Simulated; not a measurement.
Theory: DFT PBE, scalar-relativistic, plane waves, PAW. Settings of the last relaxation (6-atom cell): 420 eV, 8×8×8 k points, Gaussian smearing of 0.10 eV, no spin polarisation.

Formation energies are uncorrected and refer to the elements' standard structures at the same level. The references include grey tin.

Problem. Propose a candidate for a tetragonal metal with formula Hf₂SnS₃, with a formation energy near −0.80 eV/atom and about 23 Å³ per atom, in a cell of 6 atoms.

Solution. Hf₂SnS₃, space group P4/mmm (No. 123). Hf on its first site is surrounded by 4 S at 2.50 Å and 2 Sn at 2.78 Å; Hf on its second site is surrounded by 4 S at 2.50 Å and 2 S at 2.78 Å; around Sn lie 2 Hf at 2.78 Å; S on a site of symmetry mmm has 4 Hf at 2.50 Å; 1 more site not described.

```xyz
6
Lattice="5.0069 0.0000 0.0000 0.0000 5.0069 0.0000 0.0000 0.0000 5.5695" Properties=species:S:1:pos:R:3 pbc="T T T"
Hf    2.5034    2.5034    0.0000
Hf    0.0000    0.0000    0.0000
Sn    2.5034    2.5034    2.7847
S     0.0000    2.5034    0.0000
S     2.5034    0.0000    0.0000
S     0.0000    0.0000    2.7847
```

The volume per atom is 23.27 Å³, the density is 6.80 g/cm³ and the formation energy is −0.80 eV/atom. The gap on the 8×8×8 mesh of the 6-atom cell is 0 eV (a metal).

The structure comes from a generated guess, relaxed at this level; another structure or a mixture of phases may lie lower. The answer needn't be unique; the calculation gave this one.

These runs have no spin–orbit coupling, which can matter for Hf. The reference form of S is held partly by dispersion forces, which this level lacks. Symmetry constrained the relaxation, so the result can be a saddle point. Another cell of Hf2SnS3 relaxed alike, in P6/mmm, lies 82 meV/atom lower, so this cell isn't the stable form at this level.

Wall-clock times with 6 atoms in the input, where recorded: PBE single point, 10 s; PBE cell relaxation (3 runs), 79 s to 2.9 min each. They ran on one thread of Arm Neoverse V1. Launch command: `dft run input.yaml --threads 1 --pin off --max-ram 2560MiB --backend cpu --events-out ev --progress --plain --runs-dir out`. This isn't a like-for-like benchmark. The hosts were shared, and the program was a development build.
